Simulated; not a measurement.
# A substitution in EuSe

All numbers are results of PBE, scalar-relativistic (spin polarisation where moments were expected) in a plane-wave PAW code at 420 eV, Gaussian smearing of 0.05 eV, not measurements.

EuSe was relaxed to zero pressure in the rocksalt structure.

Symmetry: Fm-3m, No. 225, cubic system. The conventional cell has a = 6.108 Å, b = 6.108 Å, c = 6.108 Å, α = 90.00°, β = 90.00°, γ = 90.00°. Around Eu (site symmetry m-3m) lie 6 Se at 3.05 Å. Around Se (site symmetry m-3m) lie 6 Eu at 3.05 Å. Neighbours are those within 15 % of a site's shortest distance, so a longer bond may be listed from one end only.

Results for EuSe: a (Å) 6.108, V (Å³/atom) 28.49, shortest unlike bond (Å) 3.05, gap (eV) metal, largest moment (μB) 6.79, moments parallel, B0 (GPa) 43, E_f (eV/atom) -2.06.

Task: All Eu is replaced by Lu and the cell relaxed again in the same space group. What comes out?

Result: LuSe: a (Å) 5.638, V (Å³/atom) 22.40, shortest unlike bond (Å) 2.82, gap (eV) metal, largest moment (μB) 0.00, moments none (spin off), B0 (GPa) 82, E_f (eV/atom) -1.52.

The volume changes by −21.4 %, or −7.7 % in mean length, and the shortest unlike bond by -0.23 Å. The bulk modulus goes from 43.2 to 82.4 GPa. The formation energy moves by 0.54 eV/atom, so EuSe is the more strongly bound against its own elements.

The magnetic order is the one that the runs kept or chose among a few; it needn't be the lowest. Without a U the 4f levels of Eu lie too near the Fermi level, which narrows or closes gaps and makes cells with divalent Eu too short. Spin–orbit coupling is left out, which matters for the heaviest elements here. E_f is the formation energy from the elements run alike, at 0 K, without zero-point energy or dispersion between the molecules, chains or layers of the solid elements; it is good to about 0.01 eV/atom as a calculation, less where an element has an open f shell.

All runs used the PAW datasets of the set soft_2.

Run times: 16 of the runs behind this (inputs of 2 atoms) took 3 to 22 s of wall time each (median 5.6 s), on 2 threads of Arm Neoverse N1 or Arm Neoverse V2. Launch command of the longest: `dft run input.yaml --threads 2 --pin off --max-ram 3072MiB --backend cpu --events-out ev --progress --plain --runs-dir out`. The hosts were shared, so the times are rough. The program was a development build.
